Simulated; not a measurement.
**YSb: a single-point run**

Aim: a sound single-point run of YSb. The structure is shown as the input types it. The cell is built on a prototype (CsCl type) and needn't be the phase found in nature.

Method: density functional or hybrid calculation with the settings of its input, plane waves (as first typed).

1 further run of the same task is left out (it didn't finish).

## (1) Starting point

Symmetry: Pm-3m, No. 221, cubic system. The conventional cell has a = 3.802 Å, b = 3.802 Å, c = 3.802 Å, α = 90.00°, β = 90.00°, γ = 90.00°. Y (site symmetry m-3m) has 8 Sb at 3.29 Å as nearest neighbours. Sb (site symmetry m-3m) is surrounded by 8 Y at 3.29 Å.

Structure file:

```
CELL_PARAMETERS angstrom
3.80243 0.00000 0.00000
0.00000 3.80243 0.00000
0.00000 0.00000 3.80243
ATOMIC_POSITIONS crystal
Y 0.00000 0.00000 0.00000
Sb 0.50000 0.50000 0.50000
```

## (2) The run

input.yaml

```yaml
crystal:
  lattice:
    - [3.80243245, 0.0, 0.0]
    - [0.0, 3.80243245, 0.0]
    - [0.0, 0.0, 3.80243245]
  atoms:
    - { symbol: "Y", position: [0.0, 0.0, 0.0] }
    - { symbol: Sb, position: [0.5, 0.5, 0.5] }
kpoints:
  mp_grid: { grid: [2, 4, 6] }
hamiltonian:
  xc: pbe
scf:
  occupations: { method: fermi_dirac, width: 0.02 }
  n_extra_bands: 4
output:
  forces: true
  stress: true
  eigenvalues: true
```

Launch:

```sh
> dft run input.yaml --threads 4 --pin off --max-ram 3686MiB --backend cpu --events-out ev --progress --plain --runs-dir out
```

**Question.** How will this run end, and is anything wrong with its input?

This run ends as converged, with warnings (symmetry narrowed by mesh). Its log warns: «crystal.symmetry: narrowed to the stabiliser of the k-point mesh — unitary ops 48 → 8; excluded 40 operations that carry a point of the 2×4×6 mesh (shift [0, 0 ...»

In the input, kpoints.mp_grid.grid is [2, 4, 6]. Unequal divisions along equivalent axes break the crystal's symmetry in the sampling.

Run again and compare: set kpoints.mp_grid.grid to [4, 4, 4].

Time and hardware: of two timed runs behind this (inputs of 2 atoms), the shorter took 3.3 s of wall time and the longer 4 s, on 4 threads (processor not recorded). Among them: PBE single point, 3.3 s. The program was a development build.
